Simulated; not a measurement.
**BaF2 (CdI2 type): a single-point run**

Wanted: a converged single-point run for BaF2 (CdI2 type), and a check of what comes out. The structure is shown as the input types it.

Method: DFT PBE, scalar-relativistic, plane waves, PAW.

1 further run of the same task is left out (it didn't finish).

## Step 1: The structure to begin with

It takes space group P-3m1 (No. 164, trigonal). Conventional cell: a = 4.203 Å, b = 4.203 Å, c = 5.454 Å, α = 90.00°, β = 90.00°, γ = 120.00°. Ba (site symmetry -3m) has 6 F at 2.62 Å as nearest neighbours. Around F (site symmetry 3m) lie 3 Ba at 2.62 Å.

Structure file:

```cif
data_structure
_symmetry_space_group_name_H-M 'P-3m1'
_symmetry_Int_Tables_number 164
_cell_length_a 4.2035
_cell_length_b 4.2035
_cell_length_c 5.4536
_cell_angle_alpha 90.000
_cell_angle_beta 90.000
_cell_angle_gamma 120.000
_cell_volume 83.45
loop_
_atom_site_label
_atom_site_type_symbol
_atom_site_symmetry_multiplicity
_atom_site_Wyckoff_symbol
_atom_site_fract_x
_atom_site_fract_y
_atom_site_fract_z
_atom_site_occupancy
Ba1 Ba 1 a 0.00000 0.00000 0.00000 1
F1 F 2 d 0.33333 0.66667 0.17990 1
```

## Step 2: Input and run

The input, input.yaml:

```yaml
crystal:
  lattice:
    - [4.203487538805, 0.0, 0.0]
    - [-2.101743769402, 3.640326993096, 0.0]
    - [0.0, 0.0, 5.4535822274]
  atoms:
    - { symbol: Ba, position: [0.0, 0.0, 0.0] }
    - { symbol: F, position: [0.3333333333333, 0.6666666666667, 0.1799007586] }
    - { symbol: F, position: [0.6666666666667, 0.3333333333333, 0.8200992414] }
basis:
  ecutwfc: 420
  ecutrho_ratio: 4
kpoints:
  mp_grid: { grid: [10, 10, 6] }
hamiltonian:
  xc: pbe
scf:
  occupations: { method: fixed }
  max_iter: 100
output:
  forces: true
  stress: true
```

Command:

```console
> dft run input.yaml --threads 2 --pin off --max-ram 2662MiB --backend cpu --events-out ev --progress --plain --runs-dir out
```

Q: Will this input give a usable result? If not, why, and what should change?

This run ends as converged. Convergence says nothing about whether the input makes sense.

Fixed occupations are right only where a gap separates filled from empty bands at every k-point. This system has one (5.77 eV on the mesh), so they are sound here.

The occupations need no remedy; a run with other occupations serves as a check.

Of two timed runs behind this (inputs of 3 atoms), the shorter needed 0.99 s of wall time and the longer 10 s, on 2 threads of AMD EPYC 9R45 (Zen 5). For example: PBE single point, 10 s. The hosts were shared with other jobs. The program was a development build.
